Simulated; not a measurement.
## Transmission past a defect: Cu wire along [110], 3 atoms a period, Si in place of one Cu

What does the defect do to the conductance?

Main program and level: unnamed code; DFT PBE, plane waves, PAW; relaxation of a wire's period, in the first sound run; inputs show where later runs differ.

## Step 1: The starting structure

The cell holds 3 atoms: 3 Cu. Its edges and angles: a = 8.615 Å, b = 9.367 Å, c = 2.567 Å, α = 90.0°, β = 90.0°, γ = 90.0°. Vacuum lies along a and b. The structure's axis is c.

## Step 2: Relaxing the period

Band widths follow the bond lengths, so the wire is relaxed first. The atoms and the third cell vector are free; the box across stays fixed as vacuum. A Fermi-Dirac smearing is set since the result may be a metal. The pressure printed is a third of the stress's trace over the whole box, vacuum included; only the stress along the axis is relaxed.

Contents of input.yaml:

```yaml
crystal:
  lattice:
    - [8.615, 0.0, 0.0]
    - [0.0, 9.367, 0.0]
    - [0.0, 0.0, 2.5667976157]
  atoms:
    - { symbol: Cu, position: [0.394660476, 0.362976407, 0.0] }
    - { symbol: Cu, position: [0.605339524, 0.499989197, 0.5] }
    - { symbol: Cu, position: [0.394660476, 0.637001987, 0.0] }
kpoints:
  mp_grid: { grid: [1, 1, 32] }
scf:
  occupations: { method: fermi_dirac, width: 0.05 }
hamiltonian:
  xc: pbe
relax:
  cell: { fix: [a, b, alpha, beta, gamma] }
  max_steps: 60
```

Run with:

```bash
$ dft run input.yaml --threads 4 --pin off --max-ram 16384MiB --backend cpu --events-out ev --progress --plain --runs-dir out
```

Numbers of over 12 decimals in the logs are rounded to 6 here.

Output:

```text
Engine: dft, aarch64-unknown-linux-gnu
Pseudopotentials: kind: paw
Pseudopotential: Cu, paw, valence charge 19, recommended cutoff 420 eV (normal), Cu.paw
Functional definition: PBE
  parameter kappa = 0.804
  parameter beta = 0.066725
  exchange = pbe_x(kappa = kappa, mu = beta*pi^2/3)
  correlation = pbe_c(beta = beta)
Crystal: 3 atoms, lattice volume = 207.132 Å³
Basis set: ecut = 420 eV, 4059 PW (Γ), exchange–correlation on 120×128×36 points (8 copies of the dense FFT grid, shifted against one another)
Bands: 35, of which v1, the nominal top of the filled ones, is band 29 counted from 1 (28 counted from 0)
Symmetry: 4 space group operations
Space group: Pmm2 (ITA 25), of the structure as read, at distance tolerance 5.9e-5 Å
k-points: 17 of 32
Non-local potential: Cu, projectors of the file, l = 0: 3, l = 1: 2, l = 2: 3, l = 3: 1
PAW form: soft (Blöchl's): semilocal exchange-correlation on the pseudo side does not see the compensation charge
PAW one-centre angular grid: Cu, 590 points (default); XC on 64 Gauss nodes
Initial density: superposition of atomic densities (neutral atoms: chi_scale 0, normalization atom), corrected by the library's trained network
Initial wavefunctions: pseudopotential atomic-orbital guess
Functional: x = pbe(κ = 0.804, μ = 0.219515), c = pbe(β = 0.066725)
SCF iter   1: F=—  HF=-19871.749602 eV  |F-HF|=—  |Δ(HF+E_count)|=         —  Δρ=5.38e-3  dr2=6.89e-2  ethr=1.77e-3  ⟨swp⟩=6.9  Hψ=2647  notcnv=0  defer=1
preconditioner: auto → LDOS  [insulator: Δε(μ)=0.153 eV  Ē_g=5.872 eV  σ=0.050 eV  W_gap=0.58  n_scr=32 (ndim 8)  ℏωp=14.8 eV  f_vac=0.684  D(μ)=1.41/eV (n_scr^D=8)  ε∞_Penn≈7.4  β→1.0]
SCF iter   2: F=—  HF=-19871.768272 eV  |F-HF|=—  |Δ(HF+E_count)|=   1.87e-2  Δρ=1.05e-2  dr2=1.47e-1  ethr=1.21e-4  ⟨swp⟩=3.1  Hψ=1283  notcnv=0  defer=19
SCF iter   3: F=—  HF=-19871.747892 eV  |F-HF|=—  |Δ(HF+E_count)|=   2.04e-2  Δρ=5.17e-3  dr2=3.26e-2  ethr=1.21e-4  ⟨swp⟩=2.4  Hψ=1154  notcnv=0  defer=19
SCF iter   4: F=—  HF=-19871.740690 eV  |F-HF|=—  |Δ(HF+E_count)|=   7.20e-3  Δρ=1.03e-3  dr2=2.19e-3  ethr=5.72e-5  ⟨swp⟩=2.0  Hψ=1027  notcnv=0  defer=19
SCF iter   5: F=—  HF=-19871.740308 eV  |F-HF|=—  |Δ(HF+E_count)|=   3.82e-4  Δρ=3.21e-4  dr2=1.59e-4  ethr=3.84e-6  ⟨swp⟩=2.0  Hψ=908  notcnv=0  defer=19
SCF iter   6: F=—  HF=-19871.740315 eV  |F-HF|=—  |Δ(HF+E_count)|=   7.01e-6  Δρ=2.65e-4  dr2=9.01e-5  ethr=2.79e-7  ⟨swp⟩=2.0  Hψ=857  notcnv=0  defer=19
SCF iter   7: F=—  HF=-19871.740366 eV  |F-HF|=—  |Δ(HF+E_count)|=   5.05e-5  Δρ=2.75e-5  dr2=1.20e-6  ethr=1.58e-7  ⟨swp⟩=2.0  Hψ=890  notcnv=0  defer=19
SCF iter   8: F=-19871.740366 eV  HF=-19871.740366 eV  |F-HF|=2.66e-8  |Δ(HF+E_count)|=   2.15e-8  Δρ=5.05e-6  dr2=9.45e-8  ethr=1.75e-10  ⟨swp⟩=3.5  Hψ=2444  notcnv=0
SCF 1 converged in 8 iterations: F = -19871.740366 eV  dr2 = 9.45e-8
  greatest PAW one-centre occupation: 1.000 electrons in one spin orbital (limit 2), on the Cu atom at site 0 (counted from 0), in its partial waves of l = 0
relax step   1: F+E_penalty+E_count = -19871.74036556 eV  Δ(F+E_penalty+E_count) = +0.000e0 eV  max|allowed force component| = 8.648e-1 eV/Å  Δτ_max = 0.0000 Å  P = -1.920 GPa  Ω = 207.132 Å³  fix = [a, b, alpha, beta, gamma]  reactions: a -1.109, b -1.099 GPa  (8 SCF iters, dr2 threshold 1.00e-7 eV, accepted)
Crystal: 3 atoms, lattice volume = 200.589 Å³
Basis set: ecut = 420 eV, 3903 PW (Γ), exchange–correlation on 120×128×36 points (8 copies of the dense FFT grid, shifted against one another)
Initial density: handed on by an earlier stage of this run
Initial wavefunctions: those handed on with the density
iter 1 solved again at ethr=1.25e-4 eV; its pass at ethr=3.10e-3 eV (dr2=7.14e-2 eV) is discarded
SCF iter   1: F=—  HF=-19871.939940 eV  |F-HF|=—  |Δ(HF+E_count)|=         —  Δρ=7.72e-3  dr2=7.21e-2  ethr=1.25e-4  ⟨swp⟩=2.1  Hψ=2929  notcnv=0
preconditioner: auto → LDOS  [metal: Δε(μ)=0.115 eV  Ē_g=6.193 eV  σ=0.050 eV  W_gap=0.44  n_scr=32 (ndim 8)  ℏωp=15.1 eV  f_vac=0.685  D(μ)=1.31/eV (n_scr^D=8)  β→1.0]
SCF iter   2: F=—  HF=-19872.011973 eV  |F-HF|=—  |Δ(HF+E_count)|=   7.20e-2  Δρ=1.85e-2  dr2=3.75e-1  ethr=1.25e-4  ⟨swp⟩=2.5  Hψ=1199  notcnv=0  recentre
SCF iter   3: F=—  HF=-19871.927762 eV  |F-HF|=—  |Δ(HF+E_count)|=   8.42e-2  Δρ=2.87e-3  dr2=1.01e-2  ethr=1.25e-4  ⟨swp⟩=2.3  Hψ=1306  notcnv=0  defer=17
SCF iter   4: F=—  HF=-19871.925738 eV  |F-HF|=—  |Δ(HF+E_count)|=   2.02e-3  Δρ=2.62e-4  dr2=5.89e-5  ethr=1.78e-5  ⟨swp⟩=2.0  Hψ=853  notcnv=0  defer=17
SCF iter   5: F=—  HF=-19871.925866 eV  |F-HF|=—  |Δ(HF+E_count)|=   1.28e-4  Δρ=2.92e-4  dr2=1.11e-4  ethr=1.03e-7  ⟨swp⟩=2.1  Hψ=1109  notcnv=0  defer=17
SCF iter   6: F=—  HF=-19871.925849 eV  |F-HF|=—  |Δ(HF+E_count)|=   1.69e-5  Δρ=7.79e-5  dr2=8.72e-6  ethr=1.03e-7  ⟨swp⟩=2.0  Hψ=849  notcnv=0  defer=17
SCF iter   7: F=—  HF=-19871.925848 eV  |F-HF|=—  |Δ(HF+E_count)|=   1.71e-6  Δρ=2.19e-5  dr2=5.97e-7  ethr=1.53e-8  ⟨swp⟩=2.0  Hψ=818  notcnv=0  defer=17
SCF iter   8: F=-19871.925848 eV  HF=-19871.925848 eV  |F-HF|=1.78e-9  |Δ(HF+E_count)|=   1.11e-7  Δρ=2.14e-6  dr2=7.73e-9  ethr=5.26e-10  ⟨swp⟩=4.7  Hψ=1995  notcnv=0
SCF 2 converged in 8 iterations: F = -19871.925848 eV  dr2 = 7.73e-9
  greatest PAW one-centre occupation: 1.000 electrons in one spin orbital (limit 2), on the Cu atom at site 2 (counted from 0), in its partial waves of l = 0
relax step   2: F+E_penalty+E_count = -19871.92584752 eV  Δ(F+E_penalty+E_count) = -1.855e-1 eV  max|allowed force component| = 4.300e-1 eV/Å  Δτ_max = 0.0395 Å  P = -1.063 GPa  Ω = 200.589 Å³  energy of the carried Pulay correction = +8.192e-4 eV  fix = [a, b, alpha, beta, gamma]  reactions: a -0.501, b -0.546 GPa  (8 SCF iters, dr2 threshold 3.00e-7 eV, accepted)
Crystal: 3 atoms, lattice volume = 190.487 Å³
Basis set: ecut = 420 eV, 3697 PW (Γ), exchange–correlation on 120×128×36 points (8 copies of the dense FFT grid, shifted against one another)
iter 1 solved again at ethr=2.33e-4 eV; its pass at ethr=3.10e-3 eV (dr2=1.33e-1 eV) is discarded
SCF iter   1: F=—  HF=-19872.006189 eV  |F-HF|=—  |Δ(HF+E_count)|=         —  Δρ=1.08e-2  dr2=1.33e-1  ethr=2.33e-4  ⟨swp⟩=1.6  Hψ=3385  notcnv=0
preconditioner: auto → LDOS  [insulator: Δε(μ)=0.162 eV  Ē_g=6.558 eV  σ=0.050 eV  W_gap=0.54  n_scr=32 (ndim 8)  ℏωp=15.5 eV  f_vac=0.690  D(μ)=1.34/eV (n_scr^D=8)  ε∞_Penn≈6.6  β→1.0]
SCF iter   2: F=—  HF=-19872.122441 eV  |F-HF|=—  |Δ(HF+E_count)|=   1.16e-1  Δρ=2.44e-2  dr2=6.09e-1  ethr=2.33e-4  ⟨swp⟩=3.9  Hψ=1543  notcnv=0  recentre
SCF iter   3: F=—  HF=-19871.983240 eV  |F-HF|=—  |Δ(HF+E_count)|=   1.39e-1  Δρ=3.94e-3  dr2=1.81e-2  ethr=2.33e-4  ⟨swp⟩=3.0  Hψ=1390  notcnv=0  defer=19
SCF iter   4: F=—  HF=-19871.979510 eV  |F-HF|=—  |Δ(HF+E_count)|=   3.73e-3  Δρ=5.17e-4  dr2=2.49e-4  ethr=3.18e-5  ⟨swp⟩=2.0  Hψ=875  notcnv=0  defer=19
SCF iter   5: F=—  HF=-19871.979701 eV  |F-HF|=—  |Δ(HF+E_count)|=   1.92e-4  Δρ=5.56e-4  dr2=3.44e-4  ethr=4.38e-7  ⟨swp⟩=2.4  Hψ=1203  notcnv=0  defer=19
SCF iter   6: F=—  HF=-19871.979660 eV  |F-HF|=—  |Δ(HF+E_count)|=   4.10e-5  Δρ=9.14e-5  dr2=1.62e-5  ethr=4.38e-7  ⟨swp⟩=2.0  Hψ=895  notcnv=0  defer=19
SCF iter   7: F=—  HF=-19871.979657 eV  |F-HF|=—  |Δ(HF+E_count)|=   3.71e-6  Δρ=3.05e-5  dr2=1.12e-6  ethr=2.85e-8  ⟨swp⟩=2.0  Hψ=853  notcnv=0  defer=19
SCF iter   8: F=-19871.979657 eV  HF=-19871.979657 eV  |F-HF|=7.80e-8  |Δ(HF+E_count)|=   1.29e-7  Δρ=7.57e-6  dr2=1.00e-7  ethr=5.26e-10  ⟨swp⟩=5.0  Hψ=2369  notcnv=0
SCF 3 converged in 8 iterations: F = -19871.979657 eV  dr2 = 1.00e-7
relax step   3: F+E_penalty+E_count = -19871.97965656 eV  Δ(F+E_penalty+E_count) = -5.381e-2 eV  max|allowed force component| = 2.695e-1 eV/Å  Δτ_max = 0.0486 Å  P = +0.723 GPa  Ω = 190.487 Å³  energy of the carried Pulay correction = +2.137e-3 eV  fix = [a, b, alpha, beta, gamma]  reactions: a +0.505, b +0.460 GPa  (8 SCF iters, dr2 threshold 3.00e-7 eV, accepted)
[...]
relax step   4: F+E_penalty+E_count = -19871.99382080 eV  Δ(F+E_penalty+E_count) = -1.416e-2 eV  max|allowed force component| = 1.143e-2 eV/Å  Δτ_max = 0.0137 Å  P = +0.033 GPa  Ω = 193.825 Å³  energy of the carried Pulay correction = +1.694e-3 eV  fix = [a, b, alpha, beta, gamma]  reactions: a +0.095, b +0.140 GPa  (7 SCF iters, dr2 threshold 3.00e-7 eV, accepted)
[...]
relax step   5: F+E_penalty+E_count = -19871.99407696 eV  Δ(F+E_penalty+E_count) = -2.562e-4 eV  max|allowed force component| = 2.536e-3 eV/Å  Δτ_max = 0.0024 Å  P = +0.078 GPa  Ω = 193.394 Å³  energy of the carried Pulay correction = +1.751e-3 eV  fix = [a, b, alpha, beta, gamma]  reactions: a +0.108, b +0.121 GPa  (7 SCF iters, dr2 threshold 4.54e-8 eV, accepted)
Initial wavefunctions: pseudopotential atomic-orbital guess (no wavefunctions were taken with the density)
iter 1 solved again at ethr=2.93e-6 eV; its pass at ethr=3.10e-3 eV (dr2=1.67e-3 eV) is discarded
SCF iter   1: F=—  HF=-19871.991272 eV  |F-HF|=—  |Δ(HF+E_count)|=         —  Δρ=1.27e-4  dr2=5.15e-6  ethr=2.93e-6  ⟨swp⟩=2.6  Hψ=4025  notcnv=0
eigensolver tolerance schedule: the retry pair's looser diagonalisation over-reported the residual by 323.03 of it (diagonalisation noise at 0.44 of the residual, at the tolerance the schedule requests for it); recorded, not acted on — ethr = c·dr2/N_el stays at c = 1.0e-1
preconditioner: auto → LDOS  [metal: Δε(μ)=0.145 eV  Ē_g=6.549 eV  σ=0.050 eV  W_gap=0.50  n_scr=32 (ndim 8)  ℏωp=15.3 eV  f_vac=0.689  D(μ)=1.26/eV (n_scr^D=8)  β→1.0]
SCF iter   2: F=—  HF=-19871.991364 eV  |F-HF|=—  |Δ(HF+E_count)|=   9.25e-5  Δρ=3.07e-4  dr2=1.08e-4  ethr=9.04e-9  ⟨swp⟩=3.1  Hψ=1293  notcnv=0
SCF iter   3: F=—  HF=-19871.991361 eV  |F-HF|=—  |Δ(HF+E_count)|=   3.36e-6  Δρ=3.11e-4  dr2=1.01e-4  ethr=9.04e-9  ⟨swp⟩=3.0  Hψ=1353  notcnv=0
SCF iter   4: F=—  HF=-19871.991340 eV  |F-HF|=—  |Δ(HF+E_count)|=   2.04e-5  Δρ=9.54e-5  dr2=9.68e-6  ethr=9.04e-9  ⟨swp⟩=2.0  Hψ=1082  notcnv=0
SCF iter   5: F=—  HF=-19871.991338 eV  |F-HF|=—  |Δ(HF+E_count)|=   1.93e-6  Δρ=1.70e-5  dr2=3.33e-7  ethr=9.04e-9  ⟨swp⟩=2.0  Hψ=866  notcnv=0
SCF iter   6: F=—  HF=-19871.991338 eV  |F-HF|=—  |Δ(HF+E_count)|=   7.67e-8  Δρ=3.96e-6  dr2=1.94e-8  ethr=5.85e-10  ⟨swp⟩=2.0  Hψ=862  notcnv=0
SCF iter   7: F=—  HF=-19871.991338 eV  |F-HF|=—  |Δ(HF+E_count)|=   4.06e-9  Δρ=4.91e-7  dr2=2.73e-10  ethr=3.40e-11  ⟨swp⟩=2.0  Hψ=866  notcnv=0
SCF iter   8: F=—  HF=-19871.991338 eV  |F-HF|=—  |Δ(HF+E_count)|=  2.11e-10  Δρ=2.09e-7  dr2=4.10e-11  ethr=1.00e-12  ⟨swp⟩=2.0  Hψ=863  notcnv=0
SCF iter   9: F=-19871.991338 eV  HF=-19871.991338 eV  |F-HF|=1.09e-11  |Δ(HF+E_count)|=  1.86e-10  Δρ=5.71e-8  dr2=5.99e-12  ethr=1.00e-12  ⟨swp⟩=6.0  Hψ=2675  notcnv=0
SCF 6 converged in 9 iterations: F = -19871.991338 eV  dr2 = 5.99e-12
relax step   6: F+E_penalty+E_count = -19871.99133834 eV  Δ(F+E_penalty+E_count) = +2.739e-3 eV  max|allowed force component| = 2.121e-3 eV/Å  Δτ_max = 0.0000 Å  P = +0.086 GPa  Ω = 193.394 Å³  fix = [a, b, alpha, beta, gamma]  reactions: a +0.114, b +0.125 GPa  stress off target by 1.89e-2 GPa on what of the cell is left free  SCF on the basis re-selected at this cell (its energy is not comparable with the rows above)  (9 SCF iters)
basis re-selected at this cell: Δ(F+E_penalty+E_count) = +2.739e-3 eV, ΔP = +0.008 GPa vs the last step (what re-selecting the basis moved, of the pressure what is left beyond the Pulay correction that the steps carried, after the strain that the cell walked since its last selection, with what the two solves' SCF thresholds leave and, on support functions, any second-order correction that the steps lacked; it is no m [...]
SCF converged after 9 iterations
Free energy (F): -19871.991338 eV
Harris-Foulkes:  -19871.991338 eV  (|F-HF|=1.09e-11)
Internal energy: -19871.980910 eV  (E = F + TS)
E sigma→0 (E₀):  -19871.986124 eV
Entropy (-TS):   -0.010428 eV (-3.476 meV/atom)
Fermi energy:    -0.702226 eV
--- Per-component energies (eV) ---
  E_band       = -2026.931841
  E_kinetic    = 899.458662
  E_local      = -34359.624821  (includes V_loc(G=0)·N_el)
  E_nonlocal   = 1185.574603
  E_hartree    = 15984.477038
  E_xc         = -262.523435
  E_vxc        = -338.116026  (∫ρ·V_xc dr)
  E_paw        = -5003.539257  (= ΣΔE_a)
  E_vpaw       = -1383.179292  (= ΣTr[D̂ρ^β])
  E_aug_tail   = 0.000910  (compensation charges beyond the density's cutoff)
  E_ewald      = 1684.195390
  E_smearing   = -0.010428  (= −TS)
  E_closure    = 0.000000  (closes the sum)
  Σ components = -19871.991338   (vs F -19871.991338, Δ=0.00e0)
--- Forces (eV/Å), atoms counted from 1 ---
  atom   1  Cu     0.00105041     0.00103388     0.00000000
  atom   2  Cu    -0.00213061     0.00000000     0.00000000
  atom   3  Cu     0.00105041    -0.00103388     0.00000000
  max |Σ_I F_I| component: 2.98e-5 eV/Å
--- Stress (GPa, compression-positive) ---
        0.113720       0.000000       0.000000
        0.000000       0.125434       0.000000
        0.000000       0.000000       0.018905
  P = ⅓ Tr σ = 0.0860 GPa (0.860 kbar)
--- Relaxed structure (5 steps of the walk, 5 accepted, 1 SCFs on fresh bases) ---
  F+E_penalty+E_count = -19871.99133834 eV   max|allowed force component| = 2.121e-3 eV/Å   (the final SCF, on the basis selected at the relaxed cell)
  cell:  # Å, volume = 193.3940 Å³
    - [8.615, 0.0, 0.0]
    - [0.0, 9.367, 0.0]
    - [0.0, 0.0, 2.396554]
  atoms:
    - { symbol: Cu, position: [0.396887, 0.370883, 0.0] }
    - { symbol: Cu, position: [0.600887, 0.499989, 0.5] }
    - { symbol: Cu, position: [0.396887, 0.629095, 0.0] }
```

Wall time 18 s (4 threads of Arm Neoverse V1, shared host); peak memory 0.51 GiB.

Step by step:

```csv
step,energy less that of the first step (eV),largest force component (eV/Å),pressure (GPa),volume (Å³)
1,0.0000,0.8648,-1.92,207.13
2,-0.1855,0.4300,-1.06,200.59
3,-0.2393,0.2695,0.72,190.49
4,-0.2535,0.0114,0.03,193.82
5,-0.2537,0.0025,0.08,193.39
6*,-0.2510,0.0021,0.09,193.39
```

Relaxation steps marked * repeat the geometry before them on a plane-wave basis chosen anew for their cell, so energy and pressure can jump there.

The run keeps the 4 symmetry operations that it works with, so distortions that break them were not tested.

```csv
cell as run,before,after,change
c (Å),2.567,2.397,-6.6 %
```

The atoms that moved most (Å, along periodic axes as changes of fractional coordinates times the final cell, across vacuum about the mean position):

```csv
atom,dx,dy,dz,length
Cu3,0.019,-0.074,0.000,0.077
Cu1,0.019,0.074,0.000,0.077
Cu2,-0.038,0.000,0.000,0.038
```

Final coordinates:

```xyz
3
Lattice="8.6150 0.0000 0.0000 0.0000 9.3670 0.0000 0.0000 0.0000 2.3966" Properties=species:S:1:pos:R:3
Cu    3.4192    3.4741    0.0000
Cu    5.1766    4.6834    1.1983
Cu    3.4192    5.8927    0.0000
```

Numbers from this step:

| Quantity | Value |
| --- | --- |
| energy at zero smearing | -19871.9861 eV |
| cell length along the wire | 2.397 Å |

The cell's length comes to 2.397 Å with spin left out.

(Part 1 of 4 ends here.)

[Logs are printed without paths, hosts, clocks, repeated set-up lines and the standing remarks that a program may print on its own settings, such as how far it seeks lower states.]

[Hosts, paths, dates, database ids (printed as entryN), source tags and the programs' standing remarks are cut or masked in the printed files.]
